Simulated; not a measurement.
Method: DFT PBE, scalar-relativistic, plane waves, PAW. All cells share a 420 eV cutoff and Γ-centred k meshes spaced about 0.3 Å⁻¹ or finer (0.25 for metals, 2π included). Collinear spin where magnetic atoms keep a moment.

Relaxed structures of Ti₂BN, with energies over the first row. Coordination counts B or N atoms around Ti (for each partner element, those within 1.25 times its shortest distance or 1.15 times the sum of covalent radii, where it is the nearest in units of that sum or under 1.3; a plus sign parts groups by distance over the sum of covalent radii; a slash parts the counts of unlike sites).

```csv
#,form,sites,V (Å³/atom),coordination,ΔE (meV/atom),moments
1,Cmcm,"Ti 4c, 4c; B 4c; N 4c",10.2,Ti 5+1/7,0,no moments
2,P4/mmm,"Ti 1b, 1c; B 1a; N 1d",10.4,Ti 6,203,no moments
```

A further structure, relaxed alike (no moments):

```xyz
8
Lattice="-2.1879 2.1879 4.3527 2.1879 -2.1879 4.3527 2.1879 2.1879 -4.3527" Properties=species:S:1:pos:R:3 pbc="T T T"
Ti    0.0000    0.0000    6.4622
Ti    2.1879    0.0000    0.0668
Ti    2.1879    0.0000    4.2858
Ti    0.0000    0.0000    2.2432
B     0.0000    2.1879    2.1763
B     0.0000    0.0000    0.0000
N     0.0000    0.0000    4.3527
N     2.1879    0.0000    2.1763
```

Question: Where does it fall in the ranking, and at what energy?

Answer: It falls between rows 1 and 2, 183 meV/atom above row 1, with space group I4_1/amd (No. 141) and 10.4 Å³/atom. Counting B or N atoms around Ti, this cell has Ti 6 and row 1 has Ti 5+1/7. Row 1 holds B–B chains (shortest 1.77 Å); in this cell the shortest B–B distance is 3.09 Å. Ti has 3 N at 2.11–2.19 Å and 3 B at 2.19–2.24 Å; B is surrounded by 6 Ti at 2.19–2.24 Å; N is surrounded by 6 Ti at 2.11–2.19 Å.

The k mesh leaves some 4 meV/atom of noise in the energy of each metallic cell. Trial moments fell under 0.15 μB along the way in Cmcm, I4_1/amd and P4/mmm; another start might hold them. With atoms moved at random, row 1 came back. Row 2 and the further cell had no clear such test and can be saddle points.

Wall times, where recorded: PBE cell relaxation (6 runs, 4 to 8 atoms), 16 s to 10 min each on one thread; PBE phonon run, 15 min on 3 threads. They ran on Intel Xeon at 2.5 GHz (Skylake/Cascade Lake). Launch command of the longest: `dft run input.yaml --threads 3 --pin off --max-ram 7680MiB --backend cpu --events-out ev --progress --plain --runs-dir out`. This isn't a like-for-like benchmark. The hosts were shared with other jobs. The program was a development build.
